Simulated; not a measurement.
**ZrCdF6: start and end of a relaxation**

Recipe of this trial structure of ZrCdF6: ordered mixture on the cation sites of rhenium trioxide (Fm-3m, No. 225) (occupants of the shared sites, in ratio, Cd: 1, Zr: 1). Its size is a rough estimate.

start.cif

```cif
data_structure
_symmetry_space_group_name_H-M 'Fm-3m'
_symmetry_Int_Tables_number 225
_cell_length_a 8.5680
_cell_length_b 8.5680
_cell_length_c 8.5680
_cell_angle_alpha 90.000
_cell_angle_beta 90.000
_cell_angle_gamma 90.000
_cell_volume 628.98
loop_
_atom_site_label
_atom_site_type_symbol
_atom_site_symmetry_multiplicity
_atom_site_Wyckoff_symbol
_atom_site_fract_x
_atom_site_fract_y
_atom_site_fract_z
_atom_site_occupancy
Zr1 Zr 4 b 0.50000 0.00000 0.00000 1
Cd1 Cd 4 a 0.00000 0.00000 0.00000 1
F1 F 24 e 0.25000 0.00000 0.00000 1
```

These are results of DFT PBE, scalar-relativistic, plane waves, PAW, not measurements. Cutoff 420 eV, Gaussian smearing, Γ-centred meshes. Cell and atoms relax first on a coarse mesh and then on a converged one. In between, the cell is made exact in the group found at 0.06 Å. The steps can't lower the symmetry of their start. No spin polarisation.

end.cif

```cif
data_structure
_symmetry_space_group_name_H-M 'Fm-3m'
_symmetry_Int_Tables_number 225
_cell_length_a 8.5538
_cell_length_b 8.5538
_cell_length_c 8.5538
_cell_angle_alpha 90.000
_cell_angle_beta 90.000
_cell_angle_gamma 90.000
_cell_volume 625.87
loop_
_atom_site_label
_atom_site_type_symbol
_atom_site_symmetry_multiplicity
_atom_site_Wyckoff_symbol
_atom_site_fract_x
_atom_site_fract_y
_atom_site_fract_z
_atom_site_occupancy
Zr1 Zr 4 b 0.50000 0.00000 0.00000 1
Cd1 Cd 4 a 0.00000 0.00000 0.00000 1
F1 F 24 e 0.26334 0.00000 0.00000 1
```

The symmetry stays Fm-3m (No. 225). The volume per atom stays near 19.6 Å³. The shortest distance goes from 2.14 Å (Cd–F and Zr–F) to 2.02 Å (Zr–F). The energy falls by about 0.12 eV/atom (the start's value is from the coarse mesh).

```yaml
Volume_per_atom: 19.56 Å³
Density: 3.37 g/cm³
Formation_energy: −3.179 eV/atom
Gap_on_the_6×6×6_mesh_of_the_8-atom_cell: 6.01 eV
```

Energies over the elements count from the elements' standard structures at the same level (F₂ as a molecule), with no fitted energy shifts. A negative formation energy is needed for stability but isn't enough: competing phases decide.

The last run used Gaussian smearing of 0.02 eV. Symmetry constrained the relaxation, so the result can be a saddle point. In all, the 3 runs took 51 s on 1 thread of Intel(R) Xeon(R) Platinum 8259CL CPU @ 2.50GHz (Skylake/Cascade Lake) (shared host).
